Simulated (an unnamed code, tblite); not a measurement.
## A script for AlBSb₂ (GFN1-xTB)

These are simulated results from tblite 0.8.0, not measurements. The cell was built from a prototype and was relaxed with r2SCAN in plane waves (unnamed code). It may be hypothetical. All runs are without spin polarisation.

It is tetragonal, I-42d (No. 122); a = 5.783 Å, c = 11.158 Å in the conventional setting, 23.32 Å³ an atom. B is surrounded by 4 Sb at 2.32 Å; Sb is surrounded by 2 B at 2.32 Å and 2 Al at 2.66 Å; Al is surrounded by 4 Sb at 2.66 Å.

tblite solves periodic systems at the zone centre alone, so the script builds a cluster of 2×2×1 conventional cells (64 atoms), which folds in a coarse mesh of k points.

Input script:

```python
import json
from ase import Atoms
from ase.build import make_supercell
from ase.units import Bohr, GPa, Hartree
from tblite.interface import Calculator

atoms = Atoms(['B', 'Sb', 'B', 'Sb', 'Al', 'Sb', 'Al', 'Sb'],
              cell=[[-2.89135983, 2.89135983, 5.57876297], [2.89135983, -2.89135983, 5.57876297], [2.89135983, 2.89135983, -5.57876297]],
              scaled_positions=[[0.0, 0.0, 0.0], [0.375, 0.324415464, 0.449415464], [0.75, 0.25, 0.5], [0.074415464, 0.625, -0.050584536], [0.5, 0.5, 0.0], [0.875, 0.925584536, 0.550584536], [0.25, 0.75, 0.5], [0.675584536, 0.125, 0.050584536]],
              pbc=True)
cluster = make_supercell(atoms, [[0, 2, 2], [2, 0, 2], [1, 1, 0]])
calc = Calculator('GFN1-xTB', cluster.numbers, cluster.positions / Bohr, lattice=cluster.cell[:] / Bohr, periodic=cluster.pbc)
calc.set('temperature', 0.02 / Hartree)
calc.set('max-iter', 150)
res = calc.singlepoint()
levels = res.get('orbital-energies') * Hartree
nv = round(res.get('orbital-occupations').sum() / 2)
cells = len(cluster) // len(atoms)
out = {'energy_per_cell': res.get('energy') * Hartree / cells, 'homo': levels[nv - 1], 'lumo': levels[nv],
       'stress': (-res.get('virial') * Hartree / cluster.get_volume() / GPa).tolist(), 'charges': res.get('charges')[:len(atoms)].tolist(), 'electrons': 2 * nv / cells}
json.dump(out, open('results.json', 'w'))
for key, value in out.items():
    print(key, value)
```

Command: `python run.py`.

Output:

```
------------------------------------------------------------
  cycle        total energy    energy error   density error
------------------------------------------------------------
      1     -124.1959798591  -1.2416958E+02   6.6854689E-01
      2     -125.1200258637  -9.2404600E-01   3.3501554E-01
      3     -126.0370327092  -9.1700685E-01   1.8186710E-01
      4     -126.0367849051   2.4780412E-04   3.6368266E-02
      5     -126.0517499794  -1.4965074E-02   2.0971582E-03
      6     -126.0520312114  -2.8123204E-04   9.5492008E-04
      7     -126.0520483597  -1.7148291E-05   3.6905281E-04
      8     -126.0520330668   1.5292884E-05   5.2923836E-04
      9     -126.0520397400  -6.6731979E-06   3.8094565E-04
     10     -126.0520494187  -9.6786785E-06   1.8902400E-04
     11     -126.0520497086  -2.8989312E-07   1.2070680E-04
     12     -126.0520498989  -1.9031106E-07   8.8355526E-06
------------------------------------------------------------

energy_per_cell -428.7563736203131
homo -6.935136269824487
lumo -6.935135997329744
stress [[-8.303062402328981, -1.1415290605284613e-06, -2.309725812022069e-06], [-1.1415290606521825e-06, -8.303061288842835, -1.233347826310535e-06], [-2.309725811584028e-06, -1.2333478270047909e-06, -8.117069568492699]]
charges [-0.261991113464376, 0.2567231661179192, -0.2619965360832588, 0.256719876783132, -0.2514467955889649, 0.2567404402608509, -0.2514463563642503, 0.2567337562762195]
electrons 32.0
```

The cycle table is in hartree for the whole cluster, and the lines after it are in eV (the energy for one cell). The printed stress is in GPa and positive in compression, and the pressure is its mean diagonal.

GFN1-xTB gives no gap at the points read. On the same cell, plane-wave PBE (unnamed code, 6×6×6 k points and the special points) gives a gap of 0.65 eV and r2SCAN a gap of 0.85 eV; on shared hosts these took about 25 and 53 core-seconds on the 8-atom cell. Spin-orbit coupling, left out in all these runs, can cut or reorder the gap by tenths of an eV, up to about 1 eV with Pb or Bi. This method closes a gap that PBE finds, a failure in kind.

The same script was run on cells scaled at fixed shape and fractional coordinates:

```json
{"volume (Å³/atom)": "20.52", "energy (meV/atom)": "-77.2", "pressure (GPa, positive in compression)": "0.85", "gap (eV)": "0.16"}
{"volume (Å³/atom)": "21.92", "energy (meV/atom)": "-58.0", "pressure (GPa, positive in compression)": "-4.79", "gap (eV)": "0.08"}
{"volume (Å³/atom)": "23.32", "energy (meV/atom)": "0.0", "pressure (GPa, positive in compression)": "-8.24", "gap (eV)": "0.00"}
{"volume (Å³/atom)": "24.72", "energy (meV/atom)": "83.0", "pressure (GPa, positive in compression)": "-10.64", "gap (eV)": "0.00"}
{"volume (Å³/atom)": "26.12", "energy (meV/atom)": "183.7", "pressure (GPa, positive in compression)": "-12.30", "gap (eV)": "0.00"}
```

A Birch-Murnaghan fit puts the minimum at 20.66 Å³/atom, 11.4 % below the given cell, with a bulk modulus of 91.2 GPa at fixed shape.

xTB was fitted mostly to molecules, and a small cluster samples few k points, so gaps, pressures and kinks along a curve can be far from a solid's.

Spin-orbit coupling is left out, which matters wherever the heavy atoms make up the band edges.
